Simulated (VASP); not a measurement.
The system is ScInTeSe.

```
Sc In Te Se
1.0
     4.05000    0.00000    0.00000
    -2.02500    3.50740    0.00000
     0.00000    0.00000    7.15000
Sc In Te Se
1 1 1 1
Cartesian
  0.0000 0.0000 0.0000
  0.0000 0.0000 3.5750
  0.0000 2.3383 1.6803
  2.0250 1.1691 5.7200
```

The cell was built by a generator and needn't be a form met in nature.

```yaml
Program: VASP 6.6.1
Task: relaxation of cell and atoms
Functional: PBE
Potentials_or_basis: VASP PAW PBE potentials, release 64 (Sc_sv, In_d, Te, Se)
Cutoff: 520 eV
k_mesh: 4 × 4 × 2
Occupations: gaussian, width 0.15 eV
Spin: no spin polarisation
```

At the start: pressure 6.5 GPa; volume 25.39 Å³/atom.

Task: How do energy, volume and symmetry change on relaxing?

Result: Over 8 steps the energy falls by 117.7 meV/atom and the volume is 28.97 Å³/atom (+14.1 %); space group P3m1 (No. 156, to 0.05 Å).

The path:
```
step  energy change (eV)  largest force (eV/Å)  pressure (GPa)  volume (Å³)
   1              0.0000                1.1141            6.46       101.57
   2             -0.3275                0.7503           -1.47       117.35
   3             -0.3313                0.7298           -0.75       115.59
   4             -0.4035                0.5032           -0.46       115.16
   5             -0.4434                0.3329            0.03       114.62
   6             -0.4460                0.4428            0.20       114.46
   7             -0.4629                0.2292            0.14       115.11
   8             -0.4709                0.0381            0.06       115.89
```

Final structure:
```xyz
4
Lattice="4.1088 0.0000 0.0000 -2.0544 3.5583 0.0000 0.0000 0.0000 7.9264" Properties=species:S:1:pos:R:3 pbc="T T T"
Sc    0.0000    0.0000    7.8567
In    4.1088    0.0000    4.0580
Te    0.0000    2.3722    1.6976
Se    2.0544    1.1861    6.4812
```

Caveat: the k mesh is coarse (spacing up to 0.45 Å⁻¹), so the values aren't converged.

Time and hardware: the PBE cell relaxation behind this (4 atoms in its input) took 99 s of wall time on one MPI rank of AMD EPYC 7R13 (Zen 3). Launch command: `mpirun -np 1 vasp_std > vasp.out`. The host was shared with other jobs, which can slow a run.
